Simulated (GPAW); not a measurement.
Crystal: Si.

```
Si
1.0
     4.12095    0.00000    0.00000
    -2.06047    3.56885    0.00000
     0.00000    0.00000    2.65479
Si
2
Direct
  0.33333 0.66667 0.50000
  0.66666 0.33334 0.50000
```

The cell was built by a generator and needn't be a form met in nature.

```yaml
Program: GPAW 26.7.0
Task: relaxation of cell and atoms
Functional: PBEsol
Dispersion: D3
Potentials_or_basis: PAW data sets generated in the run's folder for this functional
Cutoff: 600 eV
Basis: pw
k_mesh: 8 × 8 × 10
Occupations: fermi-dirac, width 0.05 eV
Spin: no spin polarisation
```

At the start: pressure -2.6 GPa; volume 19.52 Å³/atom.

Question: How do energy, volume and symmetry change on relaxing?

Answer: Over 3 steps the energy falls by 5.1 meV/atom and the volume is 18.90 Å³/atom (-3.2 %); space group P6/mmm (No. 191, to 0.05 Å).

The path:
```csv
step,energy change (eV),largest force (eV/Å),pressure (GPa),volume (Å³)
1,0.0000,0.0000,-2.58,39.04
2,-0.0039,0.0000,-2.05,38.78
3,-0.0103,0.0000,0.10,37.81
```

Final structure:
```xyz
2
Lattice="4.0830 0.0000 0.0000 -2.0415 3.5360 0.0000 0.0000 0.0000 2.6189" Properties=species:S:1:pos:R:3 pbc="T T T"
Si    0.0000    2.3573    1.3094
Si    2.0415    1.1787    1.3094
```

Caveat: the real-space grid changes only in steps as the cell moves; pairwise dispersion overbinds metals, which lowers pressure and volume.

Run time: the PBEsol+D3 cell relaxation behind this (2 atoms in its input) took 73 s on one thread of Arm Neoverse V1. The host was shared with other jobs, which can slow a run.
